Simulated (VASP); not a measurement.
# BN (F-43m) in VASP: further runs

Runs on BN. Level: PBE+D4. Tasks: single point, relaxation of cell and atoms.

All numbers are computed with VASP 6.6.1; they aren't measurements. Logs are shortened: lines on timing, memory, paths and dates and some standing lists are left out, and cuts for length are marked.

**Experimental background.**

From a printed reference work, monograph, for a bulk crystal of BN at 300 K: band gap 6.4 eV (indirect).

How close the calculation comes is told below.

**1. The cell of the first run**

Symmetry: F-43m, No. 216, cubic system. The conventional cell has a = 3.607 Å, b = 3.607 Å, c = 3.607 Å, α = 90.00°, β = 90.00°, γ = 90.00°. Within 2.1 Å of B (site symmetry -43m) lie 4 N at 1.56 Å. N (site symmetry -43m) has 4 B at 1.56 Å within 2.1 Å.

**2. Single point, PBE+D4**

INCAR reads:

```
SYSTEM = BN
ALGO = Normal
EDIFF = 1E-6
ENCUT = 600
GGA = PE
GGA_COMPAT = .FALSE.
ISIF = 2
ISMEAR = 0
IVDW = 13
LASPH = .TRUE.
LCHARG = .TRUE.
LELF = .TRUE.
LREAL = .FALSE.
LVHAR = .TRUE.
LWAVE = .FALSE.
NBANDS = 11
NELM = 120
PREC = Accurate
SIGMA = 0.01
```

KPOINTS reads:

```
k-points
0
G
  8 8 8
  0 0 0
```

POSCAR reads:

```
BN
1.0
    0.0000000000      1.8034907447      1.8034907447
    1.8034907447      0.0000000000      1.8034907447
    1.8034907447      1.8034907447      0.0000000000
B N
1 1
Direct
    0.0000000000      0.0000000000      0.0000000000
    0.2500000000      0.2500000000      0.2500000000
```

Potentials or basis: VASP PAW PBE potentials, release 64 (B, N).

Run with:

```sh
> cat potpaw_PBE.64/B/POTCAR potpaw_PBE.64/N/POTCAR > POTCAR
> mpirun -np 1 vasp_std > vasp.out
```

OUTCAR:

```text
SYSTEM = BN
   EDIFF = 1E-6
   ENCUT = 600
   GGA = PE
   ISIF = 2
   ISMEAR = 0
   IVDW = 13
   LASPH = .TRUE.
   LREAL = .FALSE.
   NELM = 120
   PREC = Accurate

 ion  position               nearest neighbor table
   1  0.000  0.000  0.000-   2 1.56   2 1.56   2 1.56   2 1.56
   2  0.250  0.250  0.250-   1 1.56   1 1.56   1 1.56   1 1.56

  LATTYP: Found a face centered cubic cell.
 ALAT       =     3.6069814894

  Lattice vectors:

 A1 = (   0.0000000000,   1.8034907447,   1.8034907447)
 A2 = (   1.8034907447,   0.0000000000,   1.8034907447)
 A3 = (   1.8034907447,   1.8034907447,   0.0000000000)

Analysis of symmetry for initial positions (statically):
=====================================================================
 Subroutine PRICEL returns:
 Original cell was already a primitive cell.

 Routine SETGRP: Setting up the symmetry group for a
 face centered cubic supercell.

 Subroutine GETGRP returns: Found 24 space group operations
 (whereof 24 operations were pure point group operations)
 out of a pool of 48 trial point group operations.

The static configuration has the point symmetry T_d .

Analysis of symmetry for dynamics (positions and initial velocities):
=====================================================================
 Subroutine PRICEL returns:
 Original cell was already a primitive cell.

 Routine SETGRP: Setting up the symmetry group for a
 face centered cubic supercell.

 Subroutine GETGRP returns: Found 24 space group operations
 (whereof 24 operations were pure point group operations)
 out of a pool of 48 trial point group operations.

The dynamic configuration has the point symmetry T_d .

 Subroutine INISYM returns: Found 24 space group operations
 (whereof 24 operations are pure point group operations),
 and found     1 'primitive' translations

----------------------------------------------------------------------------------------

                                     Primitive cell

  volume of cell :      11.7320

  direct lattice vectors                    reciprocal lattice vectors
     0.000000000  1.803490745  1.803490745    -0.277240125  0.277240125  0.277240125
     1.803490745  0.000000000  1.803490745     0.277240125 -0.277240125  0.277240125
     1.803490745  1.803490745  0.000000000     0.277240125  0.277240125 -0.277240125

  length of vectors
     2.550521071  2.550521071  2.550521071     0.480193983  0.480193983  0.480193983

  position of ions in fractional coordinates (direct lattice)
     0.000000000  0.000000000  0.000000000
     0.250000000  0.250000000  0.250000000

  ion indices of the primitive-cell ions
   primitive index   ion index
                 1           1
[... 85 lines left out ...]
   NUPDOWN=      -1.0000    fix difference up-down
   EMIN   =  10.00;   EMAX   =-10.00  energy-range for DOS
   EFERMI =   0.00;   METHOD = LEGACY
   ISMEAR =     0;   SIGMA  =   0.01  broadening in eV -4-tet -1-fermi 0-gaus
   EFERMI_NEDOS =   21; number of points for ismear=-14 and -15
   IALGO  =     38    algorithm
   IMIX   =      4    mixing-type and parameters
     AMIX     =   0.40;   BMIX     =  1.00
     AMIX_MAG =   1.60;   BMIX_MAG =  1.00
  volume/ion in A,a.u.               =       5.87        39.59
  Fermi-wavevector in a.u.,A,eV,Ry     =   1.440946  2.722992 28.250105  2.076324
  Thomas-Fermi vector in A             =   2.559633
   LORBIT       =      0    0 simple, 1 ext, 2 COOP (PROOUT), +10 PAW based schemes
   GGA     = PE    functional components
   LHFCALC =     F    Hartree Fock is set to
   AEXX    =    0.0000 exact exchange contribution
   IVDW    =    13    specifies the selected vdW correction
   LEPSILON=     F    determine dielectric tensor
   LRPA    =     F    only Hartree local field effects (RPA)
 non-spin polarized calculation
 Gauss-broadening in eV      SIGMA  =   0.01
  energy-cutoff  :      600.00
  volume of cell :       11.73
 maximum number of plane-waves:       399
   NGX = 11   NGY = 11   NGZ = 11

 number of electron       7.9999999 magnetization

 Free energy of the ion-electron system (eV)
  ---------------------------------------------------
  ext. energy  EPLUGINS =         0.00000000
  ---------------------------------------------------
  free energy    TOTEN  =       -17.45081244 eV

  energy without entropy =      -17.45081244  energy(sigma->0) =      -17.45081244

 E-fermi :   7.5651     XC(G=0): -12.8550

 val. band max:        7.4853053687   @ k =   0.0000   0.0000   0.0000
 cond. band min:      11.9513713621   @ k =   0.5000   0.5000   0.0000
 fundamental gap:      4.4660659934
 Fermi energy:         7.5651397813

 k-point     1 :       0.0000    0.0000    0.0000
  band No.  band energies     occupation
      1     -12.8217      2.00000
      2       7.4853      2.00000
      3       7.4853      2.00000
      4       7.4853      2.00000
      5      16.3366      0.00000
      6      16.3366      0.00000
      7      16.3366      0.00000
      8      17.9437      0.00000
      9      32.3628      0.00000
     10      35.3332      0.00000
     11      35.3332      0.00000
[... 309 lines left out ...]
 k-point    24 :      -0.3750    0.2500    0.1250
  band No.  band energies     occupation
      1      -7.8657      2.00000
      2      -2.2670      2.00000
      3       2.6348      2.00000
      4       4.0108      2.00000
      5      17.1019      0.00000
      6      18.7276      0.00000
      7      21.9466      0.00000
      8      23.3454      0.00000
      9      27.0152      0.00000
     10      33.4410      0.00000
     11      35.0847      0.00000

 [... further k-points ...]

------------------------ aborting loop because EDIFF is reached ----------------------------------------

  DFT-D4 for vdW energy calculation

  Edisp (eV):   -0.47931

  FORCE on cell =-STRESS in cart. coord.  units (eV):
  Direction    XX          YY          ZZ          XY          YZ          ZX
  --------------------------------------------------------------------------------------
  -------------------------------------------------------------------------------------
  Total      -0.00342    -0.00342    -0.00342    -0.00000     0.00000     0.00000
  in kB      -0.46686    -0.46686    -0.46686    -0.00000     0.00000     0.00000
  external pressure =       -0.47 kB  Pullay stress =        0.00 kB

 VOLUME and BASIS-vectors are now :
 -----------------------------------------------------------------------------
  energy-cutoff  :      600.00
  volume of cell :       11.73
      direct lattice vectors                 reciprocal lattice vectors
     0.000000000  1.803490745  1.803490745    -0.277240125  0.277240125  0.277240125
     1.803490745  0.000000000  1.803490745     0.277240125 -0.277240125  0.277240125
     1.803490745  1.803490745  0.000000000     0.277240125  0.277240125 -0.277240125

 POSITION                                       TOTAL-FORCE (eV/Angst)
 -----------------------------------------------------------------------------------
      0.00000      0.00000      0.00000        -0.000000     -0.000000     -0.000000
      0.90175      0.90175      0.90175         0.000000      0.000000      0.000000
 -----------------------------------------------------------------------------------
    total drift:                                0.000000      0.000000      0.000000

  FREE ENERGIE OF THE ION-ELECTRON SYSTEM (eV)
  ---------------------------------------------------
  free  energy   TOTEN  =       -17.9301194924 eV

  energy  without entropy=      -17.9301194924  energy(sigma->0) =      -17.93011949
```

OSZICAR:

```text
N       E                     dE             d eps       ncg     rms          rms(c)
DAV:   1     0.150799592532E+02    0.15080E+02   -0.53772E+03   654   0.810E+02
DAV:   2    -0.177918277757E+02   -0.32872E+02   -0.32019E+02   751   0.190E+02
DAV:   3    -0.184263809624E+02   -0.63455E+00   -0.63311E+00   785   0.221E+01
DAV:   4    -0.184271668013E+02   -0.78584E-03   -0.78582E-03   683   0.892E-01
DAV:   5    -0.184271674666E+02   -0.66534E-06   -0.66538E-06   752   0.262E-02    0.672E+00
DAV:   6    -0.175390723884E+02    0.88810E+00   -0.29340E+00   705   0.105E+01    0.326E+00
DAV:   7    -0.174650265907E+02    0.74046E-01   -0.10480E-01   713   0.270E+00    0.192E+00
DAV:   8    -0.174505272060E+02    0.14499E-01   -0.36221E-02   707   0.140E+00    0.196E-01
DAV:   9    -0.174507202288E+02   -0.19302E-03   -0.91080E-04   689   0.263E-01    0.840E-02
DAV:  10    -0.174508073020E+02   -0.87073E-04   -0.12167E-04   691   0.100E-01    0.155E-02
DAV:  11    -0.174508123630E+02   -0.50610E-05   -0.84102E-06   716   0.245E-02    0.102E-02
DAV:  12    -0.174508124390E+02   -0.75951E-07   -0.14040E-06   400   0.882E-03
   1 F= -.17930119E+02 E0= -.17930119E+02  d E =-.690315E-32
```

stdout:

```text
POSCAR found type information on POSCAR B N
 POSCAR found :  2 types and       2 ions
 scaLAPACK will be used
 LDA part: xc-table for (Slater+PW92), standard interpolation
 POSCAR, INCAR and KPOINTS ok, starting setup
 FFT: planning ... GRIDC
 FFT: planning ... GRID_SOFT
 FFT: planning ... GRID
 WAVECAR not read
 entering main loop
```

Wall time 12 s (1 thread of Intel Xeon 8481C, shared host); peak memory 0.12 GiB.

What came out:

* Free energy: -17.9301 eV
* Pressure: 0.0 GPa
* Band gap on the k mesh: 4.47 eV (least direct gap 8.85 eV)
* Dispersion energy per atom: -0.240 eV

Levels at points of the mesh, in eV from the valence-band top:
```tsv
k point	band 1	band 2	band 3	band 4	band 5	band 6	band 7	band 8
(0.00, 0.00, 0.00)	-20.31	0.00	0.00	0.00	8.85	8.85	8.85	10.46
(0.50, 0.00, 0.00)	-16.06	-10.75	-1.95	-1.95	10.23	10.74	10.74	15.33
(0.50, 0.50, 0.00)	-14.68	-8.96	-4.94	-4.94	4.47	9.27	18.02	18.02
```

**3. Relaxation of cell and atoms, PBE+D4**

This run uses another cell than the first one, of 5.91 Å³/atom.

INCAR reads:

```
  PREC = Accurate
  ENCUT = 600
  EDIFF = 1E-7
  ISMEAR = 0
  SIGMA = 0.01
  LREAL = False
  LASPH = True
  NELM = 120
  ALGO = Normal
  ISIF = 3
  LWAVE = False
  LCHARG = False
  GGA = PE
  IVDW = 13
  IBRION = 2
  NSW = 80
  EDIFFG = -0.01
  GGA_COMPAT = False
  NELMIN = 4
```

KPOINTS reads:

```
regular mesh
0
Gamma
  8 8 8
```

POSCAR reads:

```
BN
1.0
    0.0000000000      1.8075000000      1.8075000000
    1.8075000000      0.0000000000      1.8075000000
    1.8075000000      1.8075000000      0.0000000000
B N
1 1
Direct
    0.0000000000      0.0000000000      0.0000000000
    0.2500000000      0.2500000000      0.2500000000
```

Potentials or basis: VASP PAW PBE potentials, release 64 (B, N).

Run with:

```sh
> cat potpaw_PBE.64/B/POTCAR potpaw_PBE.64/N/POTCAR > POTCAR
> mpirun -np 1 vasp_std > vasp.out
```

OUTCAR:

```text
PREC = Accurate
   ENCUT = 600
   EDIFF = 1E-7
   ISMEAR = 0
   LREAL = False
   LASPH = True
   NELM = 120
   ISIF = 3
   GGA = PE
   IVDW = 13
   IBRION = 2
   NSW = 80
   EDIFFG = -0.01
   NELMIN = 4

 ion  position               nearest neighbor table
   1  0.000  0.000  0.000-   2 1.57   2 1.57   2 1.57   2 1.57
   2  0.250  0.250  0.250-   1 1.57   1 1.57   1 1.57   1 1.57

  LATTYP: Found a face centered cubic cell.
 ALAT       =     3.6150000000

  Lattice vectors:

 A1 = (   0.0000000000,   1.8075000000,   1.8075000000)
 A2 = (   1.8075000000,   0.0000000000,   1.8075000000)
 A3 = (   1.8075000000,   1.8075000000,   0.0000000000)

Analysis of symmetry for initial positions (statically):
=====================================================================
 Subroutine PRICEL returns:
 Original cell was already a primitive cell.

 Routine SETGRP: Setting up the symmetry group for a
 face centered cubic supercell.

 Subroutine GETGRP returns: Found 24 space group operations
 (whereof 24 operations were pure point group operations)
 out of a pool of 48 trial point group operations.

The static configuration has the point symmetry T_d .

Analysis of symmetry for dynamics (positions and initial velocities):
=====================================================================
 Subroutine PRICEL returns:
[... 149 lines left out ...]

 number of electron       7.9999999 magnetization

 Free energy of the ion-electron system (eV)
  ---------------------------------------------------
  ext. energy  EPLUGINS =         0.00000000
  ---------------------------------------------------
  free energy    TOTEN  =       -17.45315797 eV

  energy without entropy =      -17.45315797  energy(sigma->0) =      -17.45315797

------------------------ aborting loop because EDIFF is reached ----------------------------------------

  DFT-D4 for vdW energy calculation

  Edisp (eV):   -0.47654
[... 71 lines left out ...]
--------------------------------------- Ionic step        3  -------------------------------------------

 number of electron       7.9999999 magnetization

 Free energy of the ion-electron system (eV)
  ---------------------------------------------------
  ext. energy  EPLUGINS =         0.00000000
  ---------------------------------------------------
  free energy    TOTEN  =       -17.45098205 eV

  energy without entropy =      -17.45098205  energy(sigma->0) =      -17.45098205

 E-fermi :   7.5394     XC(G=0): -12.8559

 val. band max:        7.4872691423   @ k =   0.0000   0.0000   0.0000
 cond. band min:      11.9538419246   @ k =   0.5000   0.5000   0.0000
 fundamental gap:      4.4665727823
 Fermi energy:         7.5393775655

 k-point     1 :       0.0000    0.0000    0.0000
  band No.  band energies     occupation
      1     -12.8216      2.00000
      2       7.4873      2.00000
      3       7.4873      2.00000
      4       7.4873      2.00000
      5      16.3394      0.00000
      6      16.3394      0.00000
      7      16.3394      0.00000
      8      17.9489      0.00000
[... 243 lines left out ...]
 k-point    24 :      -0.3750    0.2500    0.1250
  band No.  band energies     occupation
      1      -7.8645      2.00000
      2      -2.2663      2.00000
      3       2.6364      2.00000
      4       4.0124      2.00000
      5      17.1049      0.00000
      6      18.7316      0.00000
      7      21.9513      0.00000
      8      23.3500      0.00000

 [... further k-points ...]

------------------------ aborting loop because EDIFF is reached ----------------------------------------

  DFT-D4 for vdW energy calculation

  Edisp (eV):   -0.47938
[... 25 lines left out ...]
  FREE ENERGIE OF THE ION-ELECTRON SYSTEM (eV)
  ---------------------------------------------------
  free  energy   TOTEN  =       -17.9303633819 eV

  energy  without entropy=      -17.9303633819  energy(sigma->0) =      -17.93036338

 reached required accuracy - stopping structural energy minimisation
```

It took 12 s on 1 thread of Intel Xeon 8481C, shared host; peak memory 0.12 GiB.

What came out:

* Free energy: -17.9304 eV
* Relaxed volume: 5.86 Å³/atom
* Relaxed cell: a = 2.550 Å, b = 2.550 Å, c = 2.550 Å, α = 60.00°, β = 60.00°, γ = 60.00°
* Space group after relaxing (to 0.1 Å): F-43m (No. 216)
* Energy gained by relaxing: 0.3 meV/atom
* Ionic steps: 3
* Pressure after relaxing: 0.0 GPa
* Band gap on the k mesh: 4.47 eV (least direct gap 8.85 eV)
* Dispersion energy per atom: -0.240 eV

The path:
```tsv
step	energy change (eV)	largest force (eV/Å)	pressure (GPa)	volume (Å³)
1	0.0000	0.0000	-2.60	11.81
2	0.0000	0.0000	2.77	11.65
3	-0.0007	0.0000	0.01	11.73
```

Final structure:
```yaml
crystal:
  lattice:
    - [0.00000, 1.80338, 1.80338]
    - [1.80338, 0.00000, 1.80338]
    - [1.80338, 1.80338, 0.00000]
  atoms:
    - { symbol: B, position: [0.00000, 0.00000, 0.00000] }
    - { symbol: N, position: [0.25000, 0.25000, 0.25000] }
```

A k mesh can miss the band edges.

**4. How close it comes**

Step 2. A measured gap of BN is 6.4 eV (indirect; 300 K; a printed reference work, monograph); the calculated 4.47 eV misses it by -1.93 eV. The value is that of PBE+D4 on a finite k mesh, which can miss the band edges, without temperature or zero-point motion. Semilocal functionals fall short of measured gaps as a rule.
